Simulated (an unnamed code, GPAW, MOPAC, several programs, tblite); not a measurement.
What each method gives for ZrOSe (Janus 2H monolayer)

ZrOSe as a Janus 2H monolayer, relaxed with r2SCAN in the unnamed code, was computed with several methods. In-plane lattice: a = 3.392 Å, b = 3.392 Å, γ = 120.0°; thickness between the outer nuclei 2.79 Å. Around Zr lie 3 O at 2.16 Å and 3 Se at 2.71 Å; around O lie 3 Zr at 2.16 Å and 1 Se at 2.79 Å; around Se lie 3 Zr at 2.71 Å and 1 O at 2.79 Å. All values are calculated for a non-magnetic cell, which may be hypothetical.

```yaml
crystal:
  lattice:
    - [3.39198, 0.00000, 0.00000]
    - [-1.69599, 2.93754, 0.00000]
    - [0.00000, 0.00000, 30.51401]
  atoms:
    - { symbol: Zr, position: [0.33333, 0.66667, 0.30529] }
    - { symbol: O, position: [0.66667, 0.33333, 0.33545] }
    - { symbol: Se, position: [0.66667, 0.33333, 0.24410] }
```
Periodic in the plane only; c spans the vacuum.

Gaps and times are for a single point on this cell. Times are rough, from shared hosts (Arm Neoverse V1), and each method has its own mesh and cell size. PM7 (MOPAC): levels, charges or heat of formation failed a check of plausibility, so no values are given. PM6 (MOPAC), PM7 (MOPAC), GFN1-xTB (tblite), GFN2-xTB (tblite) treat a cluster of cells at its zone centre, which samples few k points: where these miss a band edge, the gap comes out too large for that reason alone. Gaps from k meshes are read at a limited set of points (mesh, symmetry points, PBE's band edges), so each method's own least gap may be somewhat smaller. xTB and the PM methods were fitted mostly to molecules, and can miss a solid's gap by electronvolts. Minimal bases can be far off for gaps. GLLB-SC's gap includes the derivative discontinuity. d marks a direct gap, i an indirect one (no mark: not told apart), a dash a value that wasn't computed or didn't pass its checks.

```csv
method,kind,gap (eV),atoms computed,processor time
GFN1-xTB (tblite),tight binding,0.38,27,–
GFN2-xTB (tblite),tight binding,0.55,27,–
light PBE (260 eV and a coarse mesh),light plane-wave,0.59 i,3,4.7 s
PM7 (MOPAC),semi-empirical,–,27,–
PM6 (MOPAC),semi-empirical,3.45,27,–
PBE/single zeta (GPAW),small basis,0.49 i,3,–
PBE,semilocal,0.58 i,3,20 s
r2SCAN,semilocal,0.81 i,3,45 s
GLLB-SC (GPAW),model potential,1.29,3,–
```

Against r2SCAN (0.81 eV) and with closed or daggered gaps left aside, the nearest gap at the points sampled is that of light PBE (260 eV and a coarse mesh) (-0.22 eV) and the farthest that of PM6 (MOPAC) (+2.64 eV). r2SCAN is only a yardstick of convenience: semilocal gaps usually lie below measured ones, which GLLB-SC and hybrids aim to mend.

Spin-orbit coupling is left out.
